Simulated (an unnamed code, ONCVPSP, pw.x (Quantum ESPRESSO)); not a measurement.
**gallium: does the ONCV potential hold in the solid?**

Ga (Z = 31), optimised norm-conserving Vanderbilt (ONCV), made with ONCVPSP 4.0.1 (PBE, scalar-relativistic). Core [Ar] 3d10, reference 4s2 4p1. Waves: 4s: rc 1.70 bohr, ncon 5, nbas 8, qcut 3.6 1/bohr, 2 projectors, debl 1.2 Ha; 4p: rc 2.05 bohr, ncon 3, nbas 7, qcut 3.7 1/bohr, 2 projectors, debl 1.2 Ha; d scattering state at 0.06 Ha: rc 2.20 bohr, ncon 3, nbas 6, qcut 5 1/bohr, 2 projectors, debl 2.4 Ha. Local part: polynomial inside 1.35 bohr (lpopt 5, dvloc0 1 Ha). Core correction: Teter function, fcfact 2, rcfact 1.35.

Atomic tests: cutoffs needed: 7.6 Ha and 29 Ha (the cutoffs (Ha) at which the residual kinetic energy of the hardest occupied pseudo-wave falls to 1 and 0.1 mHa per electron) The cutoffs count occupied waves only; projector 2 of the d channel, the hardest unoccupied one, needs 58 Ha at the loose tolerance.; ghost test: no bound ghost flagged; GHOST(+) flagged for s at 70.2 eV; largest excitation error: -59 meV (all-electron minus pseudo) for 4s1 4p0, out of 4 test configurations.

Crystal test: diamond Ga in pw.x 7.5, no spin, 8³ k-points, Fermi–Dirac smearing 0.01 Ry, cutoffs 70/280 Ry. The reference is all-electron LAPW (unnamed code) with the same functional, mesh and smearing; V0 and B0 come from Birch–Murnaghan fits to the pressures at five volumes. Errors are pseudo minus all-electron; Δ is the rms difference of the E(V) curves that follow from these fits, minima aligned, over ±6 % about the mean V0. Mesh and smearing are coarse, so the numbers serve the comparison and aren't converged zero-temperature values; the lattice is a test structure that the element need not adopt.

All-electron: a0 = 5.883 Å (V0 = 25.45 Å³/atom), B0 = 36.2 GPa.

Problem. How far does the potential miss the all-electron equation of state?

Solution. mean pressure error (GPa): -0.41; a0 (Å): 5.861; a0 error (%): -0.37; B0 error (%): +2.8; Δ (meV/atom): 2.3.

```
V (Å³/atom)  P all-electron (GPa)  P pseudo (GPa)
     24.145                  2.17            1.70
     24.781                  1.03            0.60
     25.416                  0.05           -0.36
     26.051                 -0.80           -1.18
     26.687                 -1.53           -1.90
```

Problem. At the middle volume, how do free energy and pressure move when the wave cutoff is lowered (ecutrho kept at four times it)?

Solution.

```
cutoff (Ry)  shift of F (meV/atom)  shift of P (GPa)
         32                   +9.6             -0.08
         42                   +6.6             +0.02
         56                   +2.4             -0.04
```

Input at the middle volume:

```
&control
  calculation='scf', prefix='x', pseudo_dir='./', outdir='./tmp', tstress=.true., disk_io='low'
/
&system
  ibrav=0, nat=2, ntyp=1, ecutwfc=70, ecutrho=280, nbnd=10,
  occupations='smearing', smearing='fd', degauss=0.01
/
&electrons
  conv_thr=1e-09, mixing_beta=0.4, electron_maxstep=70
/
ATOMIC_SPECIES
Ga 1.0 Ga.UPF
CELL_PARAMETERS angstrom
  0.00000000 2.94014715 2.94014715
  2.94014715 0.00000000 2.94014715
  2.94014715 2.94014715 0.00000000
ATOMIC_POSITIONS crystal
Ga 0.0000 0.0000 0.0000
Ga 0.2500 0.2500 0.2500
K_POINTS automatic
8 8 8 0 0 0
```

```bash
pw.x < Ga.scf.in > Ga.scf.out
```

Lines of the output:

```
Message from routine setup:
     using ibrav=0 with symmetry is DISCOURAGED, use correct ibrav instead
     lattice parameter (alat)  =       7.8575  a.u.
     unit-cell volume          =     343.0313 (a.u.)^3
     number of electrons       =         6.00
     number of Kohn-Sham states=           10
     kinetic-energy cutoff     =      70.0000  Ry
     charge density cutoff     =     280.0000  Ry
     scf convergence threshold =      1.0E-09
     Exchange-correlation= PBE
     number of k points=    29  Fermi-Dirac smearing, width (Ry)=  0.0100
     iteration #  1     ecut=    70.00 Ry     beta= 0.40
     total energy              =      -9.65717403 Ry
     estimated scf accuracy    <       0.00581456 Ry
     iteration #  2     ecut=    70.00 Ry     beta= 0.40
     total energy              =      -9.65752534 Ry
     estimated scf accuracy    <       0.00215098 Ry
     iteration #  3     ecut=    70.00 Ry     beta= 0.40
     total energy              =      -9.65759445 Ry
     estimated scf accuracy    <       0.00000089 Ry
     iteration #  4     ecut=    70.00 Ry     beta= 0.40
     c_bands:  1 eigenvalues not converged
     c_bands:  1 eigenvalues not converged
     c_bands:  1 eigenvalues not converged
     total energy              =      -9.65764887 Ry
     estimated scf accuracy    <       0.00000024 Ry
     iteration #  5     ecut=    70.00 Ry     beta= 0.40
     total energy              =      -9.65764897 Ry
     estimated scf accuracy    <       0.00000006 Ry
     iteration #  6     ecut=    70.00 Ry     beta= 0.40
     total energy              =      -9.65764899 Ry
     estimated scf accuracy    <          1.4E-09 Ry
     iteration #  7     ecut=    70.00 Ry     beta= 0.40
     the Fermi energy is     2.7834 ev
!    total energy              =      -9.65764899 Ry
     estimated scf accuracy    <          5.2E-11 Ry
     smearing contrib. (-TS)   =      -0.00598713 Ry
     The total energy is F=E-TS. E is the sum of the following terms:
     one-electron contribution =       2.73895213 Ry
     hartree contribution      =       0.47852332 Ry
     xc contribution           =      -4.14333702 Ry
     ewald contribution        =      -8.72580030 Ry
     convergence has been achieved in   7 iterations
          total   stress  (Ry/bohr**3)                   (kbar)     P=       -3.56
```

The run at the middle volume (29 k-points, 7 iterations) took about 82 s on one core of a shared host (Intel(R) Xeon(R) Processor @ 2.60GHz, 24 threads, 31 GiB, load 24).
